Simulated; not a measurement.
MgO: RPA correlation against response cutoff

All results are calculated (unnamed-code-dev). RPA correlation energy a cell on Kohn-Sham orbitals, extrapolated from a short ladder of response cutoffs, so that it still moves with the top cutoff, by eV on d, semicore and core shells, all electrons in the bands correlated, with its value at the highest cutoff run.

Structure of every row (space group P1, No. 1):
```
cell vectors (Å)
   0.0000     4.2110     4.2110
   4.2110     0.0000     4.2110
   4.2110     4.2110     0.0000
atoms (fractions of the cell vectors)
Mg  0.00275  0.01113  0.00908
O   0.25563  0.25396  0.23608
Mg -0.01634 -0.00033  0.49558
O   0.24092  0.23720  0.77743
Mg  0.02603  0.49157 -0.00228
O   0.25349  0.74511  0.25833
Mg -0.01271  0.51076  0.50927
O   0.25498  0.76690  0.73468
Mg  0.47090  0.00778  0.00629
O   0.73720  0.26029  0.25470
Mg  0.50647 -0.01048  0.49399
O   0.75312  0.25740  0.74064
Mg  0.48235  0.49576  0.01327
O   0.74446  0.74930  0.23775
Mg  0.50135  0.50396  0.48161
O   0.73775  0.75806  0.74371
```

Settings of every row: orbitals functional PBE; datasets norm_conserving; wave cutoff 1240 eV; k mesh 1x1x1; correlated electrons 128; long wavelength term neglected; empty bands 320; core valence term semilocal.

Limits: coarse mesh, values belong to these settings and can lie far from the converged crystal; core-valence exchange is approximate on these files; semicore, core, d or f shells correlated, value can fall a third or half short of the basis limit; the cell comes from a prototype or a list of computed structures and needn't be the stable phase.

| row | response cutoff (eV) | RPA correlation (eV) | correlation at top cutoff (eV) |
| --- | --- | --- | --- |
| 1 | 160 | -140.94 | -111.77 |
| 2 | 250 | ? | ? |
| 3 | 400 | -184.37 | -160.49 |
| 4 | 600 | -192.16 | -174.69 |

Question: what RPA correlation should row 2 give?

Worked fit of RPA correlation. The number of plane waves in the response grows as the cutoff to the power 3/2, and the result approaches its limit about as the inverse of that number, so take t = (100 eV / cutoff)^(3/2). The shown rows have t = 0.49411, 0.125, 0.06804. Their means are 0.22905 and -172.49 eV; the sums about the means are S_tt = 0.107 and S_ty = 12.77, whose ratio is the slope. Least squares give RPA correlation = −199.815 + 119.298 × t eV. The rows lie off it by -0.07, 0.53, -0.46 (root mean square 0.41 eV). The constant, -199.815 eV, estimates the limit in this one setting, with the others as listed. The withheld row has t = 0.25298, so the fit gives −199.815 + 119.298 × (0.25298) = -169.63 eV.

The calculation gave -165.38 eV. The fit lies 4.25 eV (2.6 % of the value, 8.3 % of the column's range) below it; its largest miss of a shown row is 0.53 eV.

The other values of row 2: correlation at top cutoff -137.87 eV.
